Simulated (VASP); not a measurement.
Runs of VASP 6.6.1 on CuS. The structure is hexagonal, space group P-6m2 (No. 187). Conventional cell: a = 3.436 Å, b = 3.436 Å, c = 3.353 Å, α = 90.00°, β = 90.00°, γ = 120.00°. Cu (site symmetry -6m2) has 6 S at 2.60 Å as nearest neighbours. S (site symmetry -6m2) is surrounded by 6 Cu at 2.60 Å. Measurements of this composition are mostly on another form, of space group No. 194.

```csv
spin,fixed moment (μB),gap on the mesh (eV),pressure (GPa),moment (μB)
"collinear, zero start",-,none,(b),0.01
"collinear, twin_end start",-,none,-13.0,(a)
"collinear, twin_end start",1.5,-,-11.9,1.50
"collinear, typed start",-,none,-13.0,0.21
```

Alike in all rows: task single point; level PBEsol+U; potentials or basis VASP PAW PBE potentials, release 64 (Cu, S); Cu d U = 7.0 eV; cell as given; k mesh 6 × 6 × 3; cutoff (eV) 520; smearing gaussian 0.05 eV.

Question: Fill in the values left out.

Answer: (a) 0.20; (b) -13.1.

Caveats: the PAW data sets were made with another functional, which shifts forces and pressure a little; the total moment is fixed, so each spin has its own Fermi level (some runs).

A gap of «none» marks a metal or a gap under the smearing width.

Time and hardware: 4 timed runs behind this (PBEsol+U single point; inputs of 4 atoms) took 64 to 77 s of wall time each, on one MPI rank of Intel Xeon Platinum 8488C (Sapphire Rapids). Launch command: `mpirun -np 1 vasp_std > vasp.out`. The hosts were shared with other jobs, which can slow a run.
